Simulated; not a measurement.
**Structure relaxation of SiGe**

The calculation used DFT PBE, scalar-relativistic, plane waves, PAW.

The start puts SiGe on the tungsten carbide structure type (P-6m2, No. 187), with Si in place of W, Ge in place of C, at a guessed volume.

Input of the last, converged step (default PAW datasets):

```yaml
crystal:
  lattice:
    - [3.6165770863, 0.0, 0.0]
    - [-1.8082885432, 3.1320476315, 0.0]
    - [0.0, 0.0, 3.2323210967]
  atoms:
    - { symbol: Si, position: [0.0, 0.0, 0.0] }
    - { symbol: Ge, position: [0.6666666667, 0.3333333333, 0.5] }
basis:
  ecutwfc: 420
kpoints:
  mp_grid: { grid: [15, 15, 14] }
hamiltonian:
  xc: pbe
scf:
  occupations: { method: gaussian, width: 0.1 }
output:
  forces: true
  stress: true
  eigenvalues: true
relax:
  adjacent_minimum: "off"
  f_tol: 0.01
  max_steps: 80
  cell: { stress_tol: 0.05 }
```

It can be run as:

```bash
dft run input.yaml --threads 1 --pin off --backend cpu --events-out ev --progress --plain --runs-dir out  # memory cap (--max-ram) not shown
```

End of the output:

```
SCF converged after 6 iterations
Free energy (F): -4929.957069 eV
Harris-Foulkes:  -4929.957069 eV  (|F-HF|=3.64e-12)
Internal energy: -4929.953971 eV  (E = F + TS)
E sigma→0 (E₀):  -4929.955520 eV
Entropy (-TS):   -0.003098 eV (-1.549 meV/atom)
Fermi energy:    9.311739 eV
--- Per-component energies (eV) ---
  E_band       = -120.275407
  E_kinetic    = 150.051966
  E_local      = -2482.800451  (includes V_loc(G=0)·N_el)
  E_nonlocal   = 442.598092
  E_hartree    = 1096.377846
  E_xc         = -130.739330
  E_vxc        = -111.262090  (∫ρ·V_xc dr)
  E_paw        = -2530.310842  (= ΣΔE_a)
  E_vpaw       = -311.619027  (= ΣTr[D̂ρ^β])
  E_aug_tail   = 0.000333  (compensation charges beyond the density's cutoff)
  E_ewald      = -1475.131587
  E_smearing   = -0.003098  (= −TS)
  E_closure    = 0.000000  (closes the sum)
  Σ components = -4929.957069   (vs F -4929.957069, Δ=0.00e0)
--- Forces (eV/Å), atoms counted from 1 ---
  atom   1  Si     0.00000000     0.00000000     0.00000000
  atom   2  Ge     0.00000000     0.00000000     0.00000000
  max |Σ_I F_I| component: 3.70e-17 eV/Å
--- Stress (GPa, compression-positive) ---
        0.009155       0.000000       0.000000
        0.000000       0.009155       0.000000
        0.000000       0.000000      -0.043791
  P = ⅓ Tr σ = -0.0085 GPa (-0.085 kbar)
--- Relaxed structure (5 steps of the walk, 5 accepted, 1 SCFs on fresh bases) ---
  F+E_penalty+E_count = -4929.95706891 eV   max|allowed force component| = 9.252e-17 eV/Å   (the final SCF, on the basis selected at the relaxed cell)
  cell:  # Å, volume = 37.0399 Å³
    - [3.663723, 0.000000, 0.000000]
    - [-1.831861, 3.172877, 0.000000]
    - [0.000000, 0.000000, 3.186356]
  atoms:
    - { symbol: Si, position: [0.000000, 0.000000, 0.000000] }
    - { symbol: Ge, position: [0.666667, 0.333333, 0.500000] }
```

Absolute energies hang on the potentials; compare differences alone.

The result has space group P-6m2 (No. 187). Si has 6 Ge at 2.65 Å; around Ge lie 6 Si at 2.65 Å.

Against the elements it lies at 0.42 eV/atom. Formation energies are uncorrected and refer to the elements' standard structures at the same level.

The k mesh leaves about 4 meV/atom of noise in metals.

A structure relaxed within its symmetry needn't be a true minimum.

Run times: 5 timed runs behind this (inputs of 2 atoms) took 1.4 to 68 s of wall time each (median 1.6 s), on one thread (processor not recorded). For example: PBE single point, 1.6 s; PBE cell relaxation (2 runs), 11 to 68 s each. This isn't a like-for-like benchmark. The program was a development build.
